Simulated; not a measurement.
# GaBi (zincblende type): from bands to localised orbitals, part 2 of 3

Where do the localised orbitals of GaBi (zincblende type) sit, how far are they spread, and how do the settings change that? The runs, in order: PBE, anion s p, 4×4×4; PBE, anion s p, 6×6×6; PBE, anion p, 4×4×4; PBE, all s p, disentangled, 4×4×4; PBE, cation s and anion p, disentangled, 4×4×4; r2SCAN, anion s p, 4×4×4; r2SCAN, cation s and anion p, disentangled, 4×4×4; r2SCAN, all s p, disentangled, 4×4×4 (level, trial orbitals, Wannier mesh).

Plane waves, PAW; no spin-orbit coupling unless a run is so named. The steps go on from the part before.

## Step 4: PBE, anion p, 4×4×4

Contents of input.yaml:

```yaml
crystal:
  lattice:
    - [0.0, 3.1789070327, 3.1789070327]
    - [3.1789070327, 0.0, 3.1789070327]
    - [3.1789070327, 3.1789070327, 0.0]
  atoms:
    - { symbol: Ga, position: [0.0, 0.0, 0.0] }
    - { symbol: Bi, position: [0.25, 0.25, 0.25] }
kpoints:
  mp_grid: { grid: [6, 6, 6] }
  band_path:
    path:
      - [[0.0, 0.0, 0.0], [-0.5, -0.5, -2.829064060589e-33], [-0.375, -0.375, 0.25]]
      - [[-0.375, -5.44534975805e-18, 0.375], [0.0, 0.0, 0.0], [-1.299198099118e-17, -1.299198099118e-17, 0.5], [-0.5, -0.25, 0.25], [-0.5, -0.5, -2.829064060589e-33]]
    npoints: 10
hamiltonian:
  xc: pbe
scf:
  occupations: { method: fermi_dirac, width: 0.02 }
  n_extra_bands: 6
output:
  forces: false
  stress: false
  eigenvalues: true
  wannier:
    kmesh: [4, 4, 4]
    projections: [{ species: Bi, l: p, shell: 6 }]
    minimise: true
    write_hr: true
    conv_tol: 1.0e-08
    max_iter: 3000
```

Run with:

```bash
> dft run input.yaml --threads 4 --pin off --max-ram 3686MiB --backend cpu --events-out ev --progress --plain --runs-dir out
```

What it wrote:

```text
Warning: RAYON_NUM_THREADS=4 ignored (pool sized by the plan → 4); use --threads N
scf.n_extra_bands = 6 over 14 filled bands (N_el = 28.0): the run solves 20 bands
[... 9 set-up lines as earlier in the session ...]
Crystal: 2 atoms, lattice volume = 64.249 Å³
Basis set: ecut = 420 eV, 1243 PW (Γ)
Bands: 20, of which v1, the nominal top of the filled ones, is band 14 counted from 1 (13 counted from 0)
[... 2 set-up lines as earlier in the session ...]
k-points: 16 of 216 (time reversal used)
[... 8 set-up lines as earlier in the session ...]
SCF iter   1: F=—  HF=-16179.505760 eV  |F-HF|=—  |Δ(HF+E_count)|=         —  Δρ=1.02e-3  dr2=1.24e-3  ethr=1.77e-3  ⟨swp⟩=6.4  Hψ=1632  notcnv=0
preconditioner: auto → none  [insulator: Δε(μ)=0.192 eV  Ē_g=20.126 eV  σ=0.020 eV  W_gap=0.90  n_scr=14 (ndim 8)  ℏωp=24.5 eV  f_vac=0.110  D(μ)=0.84/eV (n_scr^D=0)  ε∞_Penn≈2.5]
SCF iter   2: F=—  HF=-16179.505781 eV  |F-HF|=—  |Δ(HF+E_count)|=   2.10e-5  Δρ=4.58e-4  dr2=2.16e-4  ethr=4.43e-6  ⟨swp⟩=2.1  Hψ=743  notcnv=0  defer=25
SCF iter   3: F=—  HF=-16179.505996 eV  |F-HF|=—  |Δ(HF+E_count)|=   2.16e-4  Δρ=2.34e-4  dr2=2.70e-5  ethr=7.72e-7  ⟨swp⟩=2.0  Hψ=499  notcnv=0  defer=25
SCF iter   4: F=—  HF=-16179.505976 eV  |F-HF|=—  |Δ(HF+E_count)|=   2.05e-5  Δρ=7.15e-5  dr2=3.57e-6  ethr=9.63e-8  ⟨swp⟩=2.0  Hψ=434  notcnv=0  defer=25
SCF iter   5: F=—  HF=-16179.505982 eV  |F-HF|=—  |Δ(HF+E_count)|=   5.62e-6  Δρ=3.18e-5  dr2=9.92e-7  ethr=1.27e-8  ⟨swp⟩=2.0  Hψ=519  notcnv=0  defer=25
SCF iter   6: F=-16179.505982 eV  HF=-16179.505981 eV  |F-HF|=6.21e-8  |Δ(HF+E_count)|=   1.32e-7  Δρ=8.94e-6  dr2=2.87e-8  ethr=3.57e-10  ⟨swp⟩=6.2  Hψ=1372  notcnv=0
SCF 1 converged in 6 iterations: F = -16179.505982 eV  dr2 = 2.87e-8
NSCF: frozen V_eff on 62 k-points
NSCF: frozen V_eff on 10 k-points
the Wannier pass solved 10 of the 64 points of its mesh, and has the states at the others by symmetry: states obtained by the crystal's operations at points that were solved too leave a residual of 5.75e-13 eV (read by the count's bands and the next), within 6.67e-6 eV
NSCF: frozen V_eff on 10 k-points
the Wannier pass solved 10 of the 64 points of its mesh, and has the states at the others by symmetry: states obtained by the crystal's operations at points that were solved too leave a residual of 5.78e-13 eV (read by the count's bands and the next), within 6.67e-6 eV
SCF converged after 6 iterations
Free energy (F): -16179.505982 eV
Harris-Foulkes:  -16179.505981 eV  (|F-HF|=6.21e-8)
Internal energy: -16179.504767 eV  (E = F + TS)
E sigma→0 (E₀):  -16179.505374 eV
Entropy (-TS):   -0.001215 eV (-0.607 meV/atom)
Fermi energy:    7.331023 eV
--- Per-component energies (eV) ---
  E_band       = -205.387048
  E_kinetic    = 418.344523
  E_local      = -3909.374525  (includes V_loc(G=0)·N_el)
  E_nonlocal   = 981.904387
  E_hartree    = 1599.917291
  E_xc         = -219.400943
  E_vxc        = -201.013006  (∫ρ·V_xc dr)
  E_paw        = -12651.045393  (= ΣΔE_a)
  E_vpaw       = -695.082302  (= ΣTr[D̂ρ^β])
  E_aug_tail   = -0.000546  (compensation charges beyond the density's cutoff)
  E_ewald      = -2399.849560
  E_smearing   = -0.001215  (= −TS)
  E_closure    = -0.000000  (closes the sum)
  Σ components = -16179.505982   (vs F -16179.505982, Δ=0.00e0)
--- Band table (eV; the first three rows and the last of 16) ---
  k-point 0: bands = ["-15.0294", "-15.0294", "-15.0294", "-14.9945", "-14.9945", "-7.4688", "-7.4688", "-7.4688", "-7.4318", "-7.4318", "-4.6039", "5.8020", "7.6724", "7.6724", "7.6724", "10.3403", "10.3403", "10.3403", "12.6067", "16.3991"]
  k-point 1: bands = ["-15.0293", "-15.0277", "-15.0277", "-14.9940", "-14.9940", "-7.4791", "-7.4663", "-7.4663", "-7.4324", "-7.4324", "-4.3773", "4.2210", "7.2872", "7.2872", "7.8884", "10.8466", "10.8466", "11.1112", "13.9279", "15.2121"]
  k-point 2: bands = ["-15.0291", "-15.0246", "-15.0246", "-14.9926", "-14.9926", "-7.4985", "-7.4617", "-7.4617", "-7.4333", "-7.4333", "-3.8179", "2.2241", "6.7596", "6.7596", "7.4793", "11.3236", "11.3236", "13.4282", "14.0053", "15.5966"]
  k-point 15: bands = ["-15.0327", "-15.0205", "-15.0150", "-14.9968", "-14.9882", "-7.5231", "-7.4519", "-7.4503", "-7.4374", "-7.4345", "-2.9553", "1.0756", "4.6625", "4.8531", "10.0486", "10.0938", "13.2169", "13.3934", "16.9977", "17.2727"]
Wannier search: line search 1 of at most 3000: gauge-dependent spread (as the search counts it) 1.3278843 Å², largest recent change 8.8e-2 Å² and fall left 4.1e-4 Å² against conv_tol 1.0e-8 Å², 0 stops escaped
```

Wall time 4.2 s (4 threads of Arm Neoverse N1, shared host); peak memory 0.41 GiB.

wannier.win, as written (k points left out):

```
! dft wannier90 interface
! projections by site (counted from 0) and shell: 1 6P
! states of the run's bands (counted from 1): combinations of 12-15
! their least projectability: 0.6907
num_bands = 3
num_wann  = 3
num_iter  = 2000
conv_tol = 1e-8
conv_window = 5
guiding_centres = true
write_hr = true

begin unit_cell_cart
Ang
  0.0  3.1789070327  3.1789070327
  3.1789070327  0.0  3.1789070327
  3.1789070327  3.1789070327  0.0
end unit_cell_cart

begin atoms_frac
Ga  0.0  0.0  0.0
Bi  0.25  0.25  0.25
end atoms_frac

mp_grid = 4 4 4
```

wannier.win names the bands that the functions span: combinations of 12-15 (counted from 1; 14 are filled by count, though the bands overlap). Combinations are drawn from entangled bands, so such a model needn't follow any one band.

The head of wannier.spreads.toml:

```toml
omega_i_ang2 = 10.489143583686015
omega_d_ang2 = 0.03470098776633005
omega_od_ang2 = 0.5931156294071723
omega_total_ang2 = 11.116960200859518
least_projectability = 0.6906968801619657
b_vectors_match_mmn = true
n_iter = 25
converged = true
rejected_fitted_steps = 1
```

The functions (centres in Å, on-site energies from the highest level of the last filled band):

| n | x | y | z | spread (Å²) | on-site (eV) | nearest atoms | distance (Å) |
| --- | --- | --- | --- | --- | --- | --- | --- |
| 1 | 1.237 | 1.398 | 1.398 | 3.706 | -3.153 | Bi2 | 0.44 |
| 2 | 1.781 | 1.942 | 1.398 | 3.706 | -3.153 | Bi2 | 0.44 |
| 3 | 1.781 | 1.398 | 1.942 | 3.706 | -3.153 | Bi2 | 0.44 |

The largest hoppings ⟨m, 0|H|n, R⟩, one of each Hermitian pair (signs follow the phases of the functions):

| m | n | R | distance (Å) | t (eV) |
| --- | --- | --- | --- | --- |
| 3 | 1 | 0 1 0 | 3.73 | -0.742 |
| 2 | 1 | 0 0 1 | 3.73 | 0.742 |
| 3 | 2 | 0 1 -1 | 3.73 | 0.742 |
| 2 | 2 | 1 0 -1 | 4.50 | 0.724 |
| 3 | 3 | 1 -1 0 | 4.50 | 0.724 |
| 1 | 1 | 1 0 0 | 4.50 | 0.724 |
| 2 | 1 | 1 0 0 | 4.16 | -0.411 |
| 3 | 1 | 1 0 0 | 4.16 | 0.411 |
| 2 | 3 | 1 -1 0 | 4.16 | -0.411 |
| 3 | 2 | 1 0 -1 | 4.16 | -0.411 |
| 1 | 2 | 1 0 -1 | 4.16 | -0.411 |
| 1 | 3 | 1 -1 0 | 4.16 | 0.411 |
| 1 | 1 | 0 1 0 | 4.50 | 0.364 |
| 1 | 1 | 0 0 1 | 4.50 | 0.364 |

Interpolated bands at the corners of the path, eV from the highest level of the last filled band:

| point | e1 | e2 | e3 |
| --- | --- | --- | --- |
| Γ | 0.00 | 0.00 | 0.00 |
| X | -6.20 | -2.45 | -2.45 |
| U | -6.36 | -3.50 | -2.06 |
| K | -6.25 | -3.57 | -2.09 |
| Γ | 0.00 | 0.00 | 0.00 |
| L | -6.23 | -1.12 | -1.12 |
| W | -6.05 | -3.16 | -2.92 |
| X | -6.20 | -2.45 | -2.45 |

Along the path each interpolated band stays within 1.33, 0.30, 0.08 eV of the nearest computed level, from the lowest band up.

Misses of an eV or more mean that the model does not follow those bands.

## Step 5: PBE, all s p, disentangled, 4×4×4

input.yaml: that of step 4 with these lines changed.

```diff
@@ -19,3 +19,3 @@
   occupations: { method: fermi_dirac, width: 0.02 }
-  n_extra_bands: 6
+  n_extra_bands: 8
 output:
@@ -26,3 +26,7 @@
     kmesh: [4, 4, 4]
-    projections: [{ species: Bi, l: p, shell: 6 }]
+    projections:
+      - { species: Bi, l: s, shell: 6 }
+      - { species: Bi, l: p, shell: 6 }
+      - { species: Ga, l: s, shell: 4 }
+      - { species: Ga, l: p, shell: 4 }
     minimise: true
@@ -31 +35,6 @@
     max_iter: 3000
+    disentanglement: { window: [-18.33, 23.67], frozen_window: [-0.33, 9.17] }
+  write_density: true
+  write_potential: true
+  elf: true
+  volumetric_format: npy
```

Run with:

```bash
> dft run input.yaml --threads 4 --pin off --max-ram 3686MiB --backend cpu --events-out ev --progress --plain --runs-dir out
```

What it wrote:

```text
Warning: RAYON_NUM_THREADS=4 ignored (pool sized by the plan → 4); use --threads N
scf.n_extra_bands = 8 over 14 filled bands (N_el = 28.0): the run solves 22 bands
[... 9 set-up lines as earlier in the session ...]
Crystal: 2 atoms, lattice volume = 64.249 Å³
Basis set: ecut = 420 eV, 1243 PW (Γ)
Bands: 22, of which v1, the nominal top of the filled ones, is band 14 counted from 1 (13 counted from 0)
[... 2 set-up lines as earlier in the session ...]
k-points: 16 of 216 (time reversal used)
[... 8 set-up lines as earlier in the session ...]
SCF iter   1: F=—  HF=-16179.505789 eV  |F-HF|=—  |Δ(HF+E_count)|=         —  Δρ=1.02e-3  dr2=1.24e-3  ethr=1.77e-3  ⟨swp⟩=6.1  Hψ=1761  notcnv=0
preconditioner: auto → none  [insulator: Δε(μ)=0.192 eV  Ē_g=21.329 eV  σ=0.020 eV  W_gap=0.90  n_scr=14 (ndim 8)  ℏωp=24.5 eV  f_vac=0.110  D(μ)=0.84/eV (n_scr^D=0)  ε∞_Penn≈2.3]
SCF iter   2: F=—  HF=-16179.505774 eV  |F-HF|=—  |Δ(HF+E_count)|=   1.53e-5  Δρ=4.61e-4  dr2=2.18e-4  ethr=4.43e-6  ⟨swp⟩=2.1  Hψ=784  notcnv=0  defer=49
SCF iter   3: F=—  HF=-16179.505995 eV  |F-HF|=—  |Δ(HF+E_count)|=   2.21e-4  Δρ=2.54e-4  dr2=3.22e-5  ethr=7.79e-7  ⟨swp⟩=2.0  Hψ=522  notcnv=0  defer=49
SCF iter   4: F=—  HF=-16179.505975 eV  |F-HF|=—  |Δ(HF+E_count)|=   1.94e-5  Δρ=7.58e-5  dr2=3.94e-6  ethr=1.15e-7  ⟨swp⟩=2.0  Hψ=443  notcnv=0  defer=49
SCF iter   5: F=—  HF=-16179.505982 eV  |F-HF|=—  |Δ(HF+E_count)|=   6.17e-6  Δρ=3.51e-5  dr2=1.14e-6  ethr=1.41e-8  ⟨swp⟩=2.0  Hψ=527  notcnv=0  defer=49
SCF iter   6: F=-16179.505982 eV  HF=-16179.505981 eV  |F-HF|=6.40e-8  |Δ(HF+E_count)|=   1.68e-7  Δρ=9.35e-6  dr2=2.92e-8  ethr=3.57e-10  ⟨swp⟩=6.5  Hψ=1659  notcnv=0
SCF 1 converged in 6 iterations: F = -16179.505982 eV  dr2 = 2.92e-8
NSCF: frozen V_eff on 62 k-points
NSCF: frozen V_eff on 10 k-points
the Wannier pass solved 10 of the 64 points of its mesh, and has the states at the others by symmetry: states obtained by the crystal's operations at points that were solved too leave a residual of 4.17e-13 eV (read by the count's bands and the next), within 6.67e-6 eV
NSCF: frozen V_eff on 10 k-points
the Wannier pass solved 10 of the 64 points of its mesh, and has the states at the others by symmetry: states obtained by the crystal's operations at points that were solved too leave a residual of 3.41e-13 eV (read by the count's bands and the next), within 6.67e-6 eV
NSCF: frozen V_eff on 10 k-points
the Wannier pass solved 10 of the 64 points of its mesh, and has the states at the others by symmetry: states obtained by the crystal's operations at points that were solved too leave a residual of 5.17e-13 eV (read by the count's bands and the next), within 6.67e-6 eV
SCF converged after 6 iterations
Free energy (F): -16179.505982 eV
Harris-Foulkes:  -16179.505981 eV  (|F-HF|=6.40e-8)
Internal energy: -16179.504767 eV  (E = F + TS)
E sigma→0 (E₀):  -16179.505374 eV
Entropy (-TS):   -0.001215 eV (-0.607 meV/atom)
Fermi energy:    7.331026 eV
--- Per-component energies (eV) ---
  E_band       = -205.386408
  E_kinetic    = 418.344616
  E_local      = -3909.373633  (includes V_loc(G=0)·N_el)
  E_nonlocal   = 981.903922
  E_hartree    = 1599.916701
  E_xc         = -219.400975
  E_vxc        = -201.013053  (∫ρ·V_xc dr)
  E_paw        = -12651.045292  (= ΣΔE_a)
  E_vpaw       = -695.082164  (= ΣTr[D̂ρ^β])
  E_aug_tail   = -0.000546  (compensation charges beyond the density's cutoff)
  E_ewald      = -2399.849560
  E_smearing   = -0.001215  (= −TS)
  E_closure    = -0.000000  (closes the sum)
  Σ components = -16179.505982   (vs F -16179.505982, Δ=0.00e0)
--- Band table (eV; the first three rows and the last of 16) ---
  k-point 0: bands = ["-15.0294", "-15.0294", "-15.0294", "-14.9944", "-14.9944", "-7.4688", "-7.4688", "-7.4688", "-7.4318", "-7.4318", "-4.6039", "5.8020", "7.6724", "7.6724", "7.6724", "10.3403", "10.3403", "10.3403", "12.6067", "16.3991", "16.3991", "16.5477"]
  k-point 1: bands = ["-15.0293", "-15.0277", "-15.0277", "-14.9940", "-14.9940", "-7.4791", "-7.4663", "-7.4663", "-7.4324", "-7.4324", "-4.3773", "4.2210", "7.2872", "7.2872", "7.8884", "10.8466", "10.8466", "11.1112", "13.9279", "15.2121", "15.2121", "15.9388"]
  k-point 2: bands = ["-15.0290", "-15.0246", "-15.0246", "-14.9926", "-14.9926", "-7.4985", "-7.4617", "-7.4617", "-7.4333", "-7.4333", "-3.8179", "2.2241", "6.7596", "6.7596", "7.4793", "11.3236", "11.3236", "13.4282", "14.0053", "15.5966", "15.5966", "17.8602"]
  k-point 15: bands = ["-15.0326", "-15.0204", "-15.0149", "-14.9967", "-14.9882", "-7.5231", "-7.4519", "-7.4503", "-7.4374", "-7.4345", "-2.9553", "1.0756", "4.6625", "4.8531", "10.0486", "10.0938", "13.2169", "13.3934", "16.9977", "17.2727", "18.1775", "18.6319"]
Wannier search: line search 1 of at most 3000: gauge-dependent spread (as the search counts it) 6.4839431 Å², largest recent change 1.6e0 Å² and fall left 6.9e-3 Å² against conv_tol 1.0e-8 Å², 0 stops escaped
WARN: <dir> by an estimate from the overlaps, the levels of the selected subspace lie 0.031 eV from the frozen bands on average, midway between mesh points. Up to 0.02 eV counts as a good interpolation. More projections, another frozen window or a finer output.wannier.kmesh can bring them closer
```

Wall time 7.4 s (4 threads of Arm Neoverse N1, shared host); peak memory 0.43 GiB.

wannier.win, as written (k points left out):

```
! dft wannier90 interface
! projections by site (counted from 0) and shell: 1 6S, 1 6P, 0 4S, 0 4P
! states of the run's bands (counted from 1): 9-28
num_bands = 20
num_wann  = 8
num_iter  = 2000
conv_tol = 1e-8
conv_window = 5
dis_win_min = -18.33
dis_win_max = 23.67
dis_froz_min = -0.33
dis_froz_max = 9.17
dis_num_iter = 10000
guiding_centres = true
write_hr = true

begin unit_cell_cart
Ang
  0.0  3.1789070327  3.1789070327
  3.1789070327  0.0  3.1789070327
  3.1789070327  3.1789070327  0.0
end unit_cell_cart

begin atoms_frac
Ga  0.0  0.0  0.0
Bi  0.25  0.25  0.25
end atoms_frac

mp_grid = 4 4 4
```

The windows are typed on the program's own energy scale, on which the last band filled by count tops at 7.67 eV (the bands overlap, so it is not filled everywhere).

The head of wannier.spreads.toml:

```toml
omega_i_ang2 = 12.465353407991671
omega_d_ang2 = 0.038153343884017664
omega_od_ang2 = 1.9198051793658268
omega_total_ang2 = 14.423311931241516
least_projectability = 0.7712527841769375
b_vectors_match_mmn = true
n_iter = 27
converged = true
rejected_fitted_steps = 1
dis_converged = true
dis_n_iter = 108
dis_n_moved = 0
dis_level_miss = 0.031138465146134685
```

The functions (centres in Å, on-site energies from the highest level of the last filled band):

| n | x | y | z | spread (Å²) | on-site (eV) | nearest atoms | distance (Å) |
| --- | --- | --- | --- | --- | --- | --- | --- |
| 1 | 1.117 | 1.117 | 2.062 | 1.784 | -1.566 | Bi2 | 0.82 |
| 2 | 1.117 | 2.062 | 1.117 | 1.784 | -1.566 | Bi2 | 0.82 |
| 3 | 2.062 | 2.062 | 2.062 | 1.784 | -1.566 | Bi2 | 0.82 |
| 4 | 2.062 | 1.117 | 1.117 | 1.784 | -1.566 | Bi2 | 0.82 |
| 5 | 0.460 | -0.460 | 0.460 | 1.821 | 0.603 | Ga1 | 0.80 |
| 6 | -0.460 | -0.460 | -0.460 | 1.821 | 0.603 | Ga1 | 0.80 |
| 7 | -0.460 | 0.460 | 0.460 | 1.821 | 0.603 | Ga1 | 0.80 |
| 8 | 0.460 | 0.460 | -0.460 | 1.821 | 0.603 | Ga1 | 0.80 |

The largest hoppings ⟨m, 0|H|n, R⟩, one of each Hermitian pair (moduli):

| m | n | R | distance (Å) | |t| (eV) |
| --- | --- | --- | --- | --- |
| 1 | 4 | 0 0 0 | 1.34 | 2.676 |
| 2 | 4 | 0 0 0 | 1.34 | 2.676 |
| 1 | 3 | 0 0 0 | 1.34 | 2.676 |
| 1 | 2 | 0 0 0 | 1.34 | 2.676 |
| 3 | 4 | 0 0 0 | 1.34 | 2.676 |
| 2 | 3 | 0 0 0 | 1.34 | 2.675 |
| 5 | 6 | 0 0 0 | 1.30 | 1.829 |
| 5 | 8 | 0 0 0 | 1.30 | 1.829 |

Interpolated bands at the corners of the path, eV from the highest level of the last filled band:

| point | e1 | e2 | e3 | e4 | e5 | e6 | e7 | e8 |
| --- | --- | --- | --- | --- | --- | --- | --- | --- |
| Γ | -11.24 | -1.87 | 0.00 | 0.00 | 0.00 | 2.69 | 2.69 | 2.69 |
| X | -10.46 | -6.68 | -2.45 | -2.45 | 0.86 | 1.00 | 8.07 | 8.07 |
| U | -10.54 | -6.54 | -3.20 | -2.07 | 1.02 | 3.93 | 6.64 | 7.24 |
| K | -10.54 | -6.54 | -3.20 | -2.07 | 1.02 | 3.93 | 6.64 | 7.24 |
| Γ | -11.24 | -1.87 | 0.00 | 0.00 | 0.00 | 2.69 | 2.69 | 2.69 |
| L | -10.82 | -6.34 | -1.12 | -1.12 | -0.39 | 4.25 | 4.25 | 7.93 |
| W | -10.50 | -6.57 | -3.16 | -2.92 | 3.52 | 3.74 | 6.18 | 6.40 |
| X | -10.46 | -6.68 | -2.45 | -2.45 | 0.86 | 1.00 | 8.07 | 8.07 |

Along the path each interpolated band stays within 1.04, 0.07, 0.23, 0.18, 0.29, 0.70, 1.60, 1.82 eV of the nearest computed level, from the lowest band up; bands outside the frozen window needn't match, and between the mesh's points a coarse mesh lets the others stray too.

Misses of an eV or more mean that the model does not follow those bands.

## Step 6: PBE, cation s and anion p, disentangled, 4×4×4

input.yaml: that of step 5 with these lines changed.

```diff
@@ -19,3 +19,3 @@
   occupations: { method: fermi_dirac, width: 0.02 }
-  n_extra_bands: 8
+  n_extra_bands: 6
 output:
@@ -26,7 +26,3 @@
     kmesh: [4, 4, 4]
-    projections:
-      - { species: Bi, l: s, shell: 6 }
-      - { species: Bi, l: p, shell: 6 }
-      - { species: Ga, l: s, shell: 4 }
-      - { species: Ga, l: p, shell: 4 }
+    projections: [{ species: Ga, l: s, shell: 4 }, { species: Bi, l: p, shell: 6 }]
     minimise: true
@@ -35,6 +31,2 @@
     max_iter: 3000
-    disentanglement: { window: [-18.33, 23.67], frozen_window: [-0.33, 9.17] }
-  write_density: true
-  write_potential: true
-  elf: true
-  volumetric_format: npy
+    disentanglement: { window: [-2.33, 19.67], frozen_window: [0.67, 8.47] }
```

Run with:

```bash
> dft run input.yaml --threads 4 --pin off --max-ram 3686MiB --backend cpu --events-out ev --progress --plain --runs-dir out
```

What it wrote, cut to the lines that bear on the results:

```text
Warning: RAYON_NUM_THREADS=4 ignored (pool sized by the plan → 4); use --threads N
scf.n_extra_bands = 6 over 14 filled bands (N_el = 28.0): the run solves 20 bands
[...]
[... 4 set-up lines as earlier in the session ...]
[...]
Crystal: 2 atoms, lattice volume = 64.249 Å³
Basis set: ecut = 420 eV, 1243 PW (Γ)
Bands: 20, of which v1, the nominal top of the filled ones, is band 14 counted from 1 (13 counted from 0)
[...]
  k-point 0: bands = ["-15.0294", "-15.0294", "-15.0294", "-14.9945", "-14.9945", "-7.4688", "-7.4688", "-7.4688", "-7.4318", "-7.4318", "-4.6039", "5.8020", "7.6724", "7.6724", "7.6724", "10.3403", "10.3403", "10.3403", "12.6067", "16.3991"]
[...]
Wannier search: line search 1 of at most 3000: gauge-dependent spread (as the search counts it) 2.0806417 Å², largest recent change 8.1e-2 Å² and fall left 6.4e-4 Å² against conv_tol 1.0e-8 Å², 0 stops escaped
WARN: <dir> by an estimate from the overlaps, the levels of the selected subspace lie 0.041 eV from the frozen bands on average, midway between mesh points. Up to 0.02 eV counts as a good interpolation. More projections, another frozen window or a finer output.wannier.kmesh can bring them closer
```

Run time: 5.8 s. Hardware: 4 threads of Arm Neoverse N1, shared host; peak memory 0.41 GiB.

The windows are typed on the program's own energy scale, on which the last band filled by count tops at 7.67 eV (the bands overlap, so it is not filled everywhere).

The head of wannier.spreads.toml:

```toml
omega_i_ang2 = 12.975161977261976
omega_d_ang2 = 0.20019381978114748
omega_od_ang2 = 1.5920355116870046
omega_total_ang2 = 14.767391308730128
least_projectability = 0.39368374567639725
b_vectors_match_mmn = true
n_iter = 29
converged = true
rejected_fitted_steps = 0
dis_converged = true
dis_n_iter = 39
dis_n_moved = 0
dis_level_miss = 0.041066305669358684
```

The functions (centres in Å, on-site energies from the highest level of the last filled band):

| n | x | y | z | spread (Å²) | on-site (eV) | nearest atoms | distance (Å) |
| --- | --- | --- | --- | --- | --- | --- | --- |
| 1 | 0.000 | 0.000 | 0.000 | 3.350 | -2.446 | Ga1 | 0.00 |
| 2 | 1.748 | 1.675 | 1.504 | 3.806 | -1.967 | Bi2 | 0.20 |
| 3 | 1.504 | 1.431 | 1.504 | 3.806 | -1.967 | Bi2 | 0.20 |
| 4 | 1.504 | 1.675 | 1.748 | 3.806 | -1.967 | Bi2 | 0.20 |

The largest hoppings ⟨m, 0|H|n, R⟩, one of each Hermitian pair (moduli):

| m | n | R | distance (Å) | |t| (eV) |
| --- | --- | --- | --- | --- |
| 4 | 1 | 1 0 0 | 2.56 | 1.738 |
| 2 | 1 | 0 0 1 | 2.56 | 1.738 |
| 1 | 3 | 0 0 0 | 2.56 | 1.738 |
| 3 | 1 | 0 1 0 | 2.77 | 1.047 |
| 2 | 1 | 0 1 0 | 2.77 | 1.047 |
| 4 | 1 | 0 1 0 | 2.77 | 1.047 |
| 1 | 4 | 0 0 0 | 2.85 | 0.346 |
| 1 | 2 | 0 0 0 | 2.85 | 0.346 |

Interpolated bands at the corners of the path, eV from the highest level of the last filled band:

| point | e1 | e2 | e3 | e4 |
| --- | --- | --- | --- | --- |
| Γ | -1.87 | 0.00 | 0.00 | 0.00 |
| X | -6.68 | -2.45 | -2.45 | 0.87 |
| U | -6.52 | -3.44 | -2.06 | 2.38 |
| K | -6.52 | -3.44 | -2.06 | 2.38 |
| Γ | -1.87 | 0.00 | 0.00 | 0.00 |
| L | -6.34 | -1.12 | -1.12 | -0.39 |
| W | -6.57 | -3.16 | -2.92 | 3.59 |
| X | -6.68 | -2.45 | -2.45 | 0.87 |

Along the path each interpolated band stays within 0.07, 0.12, 0.06, 1.23 eV of the nearest computed level, from the lowest band up; bands outside the frozen window needn't match, and between the mesh's points a coarse mesh lets the others stray too.

Misses of an eV or more mean that the model does not follow those bands.

(Continued in part 3 of 3.)
